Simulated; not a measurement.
All numbers below come from DFT PBE, scalar-relativistic, plane waves, PAW. All cells share a 420 eV cutoff and Γ-centred k meshes spaced about 0.3 Å⁻¹ or finer (0.25 for metals, 2π included). No spin polarisation.

All energies are static (0 K, no zero-point motion).

Two forms of KBr were relaxed alike.

A.

```cif
data_structure
_symmetry_space_group_name_H-M 'P-6m2'
_symmetry_Int_Tables_number 187
_cell_length_a 4.5722
_cell_length_b 4.5722
_cell_length_c 4.1831
_cell_angle_alpha 90.000
_cell_angle_beta 90.000
_cell_angle_gamma 120.000
_cell_volume 75.73
loop_
_atom_site_label
_atom_site_type_symbol
_atom_site_symmetry_multiplicity
_atom_site_Wyckoff_symbol
_atom_site_fract_x
_atom_site_fract_y
_atom_site_fract_z
_atom_site_occupancy
K1 K 1 a 0.00000 0.00000 0.00000 1
Br1 Br 1 d 0.33333 0.66667 0.50000 1
```

B.

```cif
data_structure
_symmetry_space_group_name_H-M 'Cmcm'
_symmetry_Int_Tables_number 63
_cell_length_a 4.3242
_cell_length_b 13.0035
_cell_length_c 5.1054
_cell_angle_alpha 90.000
_cell_angle_beta 90.000
_cell_angle_gamma 90.000
_cell_volume 287.08
loop_
_atom_site_label
_atom_site_type_symbol
_atom_site_symmetry_multiplicity
_atom_site_Wyckoff_symbol
_atom_site_fract_x
_atom_site_fract_y
_atom_site_fract_z
_atom_site_occupancy
K1 K 4 c 0.50000 0.62267 0.75000 1
Br1 Br 4 c 0.50000 0.87770 0.75000 1
```

**Question.** Which is lower in energy, and by how much?

**Answer.** A is lower, by 5 meV/atom. A has the tungsten carbide type, space group P-6m2 (No. 187), 37.9 Å³/atom and a gap of 4.07 eV on its mesh; B has space group Cmcm (No. 63), 35.9 Å³/atom and a gap of 4.01 eV. Counting Br atoms around K (those within 1.25 times the shortest such distance or 1.15 times the sum of covalent radii; a plus sign parts nearer from farther groups), A has K 6 and B has K 5+2. The lower one is the more open, so pressure narrows the difference. Both come from trial cells of a structure search, whose lowest cell (rock salt type, Fm-3m, 37.7 Å³/atom) lies 49 meV/atom below the lower of the two. The part of the Crystallography Open Database at hand lists KBr in space group No. 225, which no cell shown has.

Kohn–Sham gaps at this level usually fall short of measured ones. Cells relaxed within their symmetry can be saddle points. Some candidate types were left out of the draw beforehand, so a known form may be missing.

Cost: 3 of the runs behind this (PBE cell relaxation; inputs of 2 to 4 atoms) needed 2.5 to 9.6 s of wall time each, on one thread of Intel Xeon 6975P-C (Granite Rapids). Launch command: `dft run input.yaml --threads 1 --pin off --max-ram 2560MiB --backend cpu --events-out ev --progress --plain --runs-dir out`. The hosts were shared with other jobs. The program was a development build.
